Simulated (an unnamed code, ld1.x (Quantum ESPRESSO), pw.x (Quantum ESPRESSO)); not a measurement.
**From atom to crystal: TM potential for lithium**

ld1.x (Quantum ESPRESSO) 7.5 input, shortened:

```
&input
   title='Li', zed=3., rel=1, dft='PW', iswitch=3,
   config='[He] 2s1 2p0 3d-2'
 /
 &inputp
   pseudotype=2, tm=.true., lloc=0,
   nlcc=.true.
 /
3
2P  2  1   0.00   0.00  4.20  4.20  0.0
3D  3  2  -2.00   0.20  3.40  3.40  0.0
2S  1  0   1.00   0.00  3.50  3.50  0.0
 &test
   configts(1)='2s1 2p0'
 /
```

Atomic tests: cutoffs needed: 6 Ry and 6 Ry (the cutoffs (Ry, on a coarse ladder) from which the occupation-weighted sum of valence levels, in a spherical-Bessel basis at the reference potential, stays within 10 and 1 mRy of its value at 400 Ry); ghost test: no extra level below or beside the all-electron valence levels (p, d, s, f tested) (spherical-Bessel basis up to 400 Ry, 20 bohr box); largest excitation error: -8.5 meV (all-electron minus pseudo) for 2s0 2p1, out of 2 test configurations.

Crystal test: fcc Li in pw.x 7.5, no spin, 13³ k-points, Fermi–Dirac smearing 0.01 Ry, cutoffs 50/200 Ry. The reference is all-electron LAPW (unnamed code) with the same functional, mesh and smearing; V0 and B0 come from Birch–Murnaghan fits to the pressures at five volumes. Errors are pseudo minus all-electron; Δ is the rms difference of the E(V) curves that follow from these fits, minima aligned, over ±6 % about the mean V0. Mesh and smearing are coarse, so the numbers serve the comparison and aren't converged zero-temperature values; the lattice is a test structure that the element need not adopt.

All-electron: a0 = 4.237 Å (V0 = 19.01 Å³/atom), B0 = 14.9 GPa.

Question: How far does the potential miss the all-electron equation of state?

Answer: mean pressure error (GPa): -0.96. The pressure does not cross zero within the volumes sampled, so no fit is given. The largest radius (4.20 bohr) exceeds half the bond length (2.83 bohr), so the spheres overlap, which is one possible source of error among others. This is a poor potential for the solid.

```csv
V (Å³/atom),P all-electron (GPa),P pseudo (GPa)
18.111,0.78,-0.34
18.587,0.35,-0.69
19.064,-0.04,-1.00
19.541,-0.39,-1.27
20.017,-0.70,-1.52
```

Question: At the middle volume, how do free energy and pressure move when the wave cutoff is lowered (ecutrho kept at four times it)?

Answer:

| cutoff (Ry) | shift of F (meV/atom) | shift of P (GPa) |
| --- | --- | --- |
| 22 | +0.0 | -0.00 |
| 30 | +0.0 | +0.00 |
| 40 | +0.0 | +0.00 |

Input at the middle volume:

```
&control
  calculation='scf', prefix='x', pseudo_dir='./', outdir='./tmp', tstress=.true., disk_io='none'
/
&system
  ibrav=0, nat=1, ntyp=1, ecutwfc=50, ecutrho=200, nbnd=7,
  occupations='smearing', smearing='fd', degauss=0.01
/
&electrons
  conv_thr=1e-09, mixing_beta=0.4, electron_maxstep=70
/
ATOMIC_SPECIES
Li 1.0 Li.UPF
CELL_PARAMETERS angstrom
  0.00000000 2.12028713 2.12028713
  2.12028713 0.00000000 2.12028713
  2.12028713 2.12028713 0.00000000
ATOMIC_POSITIONS crystal
Li 0.0000 0.0000 0.0000
K_POINTS automatic
13 13 13 0 0 0
```

```bash
pw.x < Li.scf.in > Li.scf.out
```

Lines of the output:

```
Message from routine setup:
     using ibrav=0 with symmetry is DISCOURAGED, use correct ibrav instead
     lattice parameter (alat)  =       5.6664  a.u.
     unit-cell volume          =     128.6502 (a.u.)^3
     number of electrons       =         1.00
     number of Kohn-Sham states=            7
     kinetic-energy cutoff     =      50.0000  Ry
     charge density cutoff     =     200.0000  Ry
     scf convergence threshold =      1.0E-09
     Exchange-correlation= PW
     number of k points=    84  Fermi-Dirac smearing, width (Ry)=  0.0100
     iteration #  1     ecut=    50.00 Ry     beta= 0.40
     total energy              =      -0.65282846 Ry
     estimated scf accuracy    <       0.00049503 Ry
     iteration #  2     ecut=    50.00 Ry     beta= 0.40
     total energy              =      -0.65280646 Ry
     estimated scf accuracy    <       0.00017696 Ry
     iteration #  3     ecut=    50.00 Ry     beta= 0.40
     total energy              =      -0.65280661 Ry
     estimated scf accuracy    <          3.4E-09 Ry
     iteration #  4     ecut=    50.00 Ry     beta= 0.40
     total energy              =      -0.65280661 Ry
     estimated scf accuracy    <          3.8E-09 Ry
     iteration #  5     ecut=    50.00 Ry     beta= 0.40
     the Fermi energy is     0.4810 ev
!    total energy              =      -0.65280661 Ry
     estimated scf accuracy    <          2.2E-11 Ry
     smearing contrib. (-TS)   =      -0.00230182 Ry
     The total energy is F=E-TS. E is the sum of the following terms:
     one-electron contribution =       0.42908896 Ry
     hartree contribution      =       0.00124445 Ry
     xc contribution           =      -0.50869764 Ry
     ewald contribution        =      -0.57214056 Ry
     convergence has been achieved in   5 iterations
          total   stress  (Ry/bohr**3)                   (kbar)     P=       -9.97
     Message from routine punch:
     Nothing written, as per user request (disk_io='none')
```

The 8 pw.x runs together took about 23 s on one core of a shared server CPU.
